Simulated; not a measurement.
# Two states of FeGe

```
Fe Ge
1.0
     2.35473    2.35473    4.70947
    -2.35473    2.35473    0.00000
     2.35473    2.35473    0.00000
Fe Ge
2 2
Cartesian
  0.0000 0.0000 0.0000
  0.0000 2.3547 2.3547
  0.0000 2.3547 0.0000
  2.3547 2.3547 2.3547
```

Method: PBE; PAW, plane waves to 420 eV, 7×7×7 Γ-centred mesh, fermi-dirac occupations (width 0.1 eV), atoms fixed.

State A: Fe1 along (0.30, 0.30, 0.91), Fe2 along (0.30, 0.30, 0.91) (spinors with spin-orbit coupling). State B: Fe1 along (0.71, 0.71, 0.00), Fe2 along (-0.71, -0.71, 0.00) (spinors with spin-orbit coupling).

Task: Compare the two self-consistent states.

Result: State B is lower by 17.2 meV an atom at zero smearing; in free energy at this smearing B lies -10.3 meV an atom from A.

```tsv
state	free energy (meV/atom)	largest moment in a small sphere (μB)	net moment (μB/cell)	gap on mesh (eV)	pressure (GPa)	largest force (eV/Å)
A	10.3	1.12	2.22	metal	15.1	0.00
B	0.0	1.15	0.00	metal	14.9	0.00
```

Origin: a known structure type with other elements, at an estimated volume, so it need not be a known compound. Caveats: the k mesh is coarse if the cell is a metal; atoms or cell far from equilibrium; the SCF threshold is loose for a stress.

Of two timed runs behind this (inputs of 4 atoms), the shorter took 1.9 min of wall time and the longer 2.7 min, on 2 threads (processor not recorded). The program was a development build.
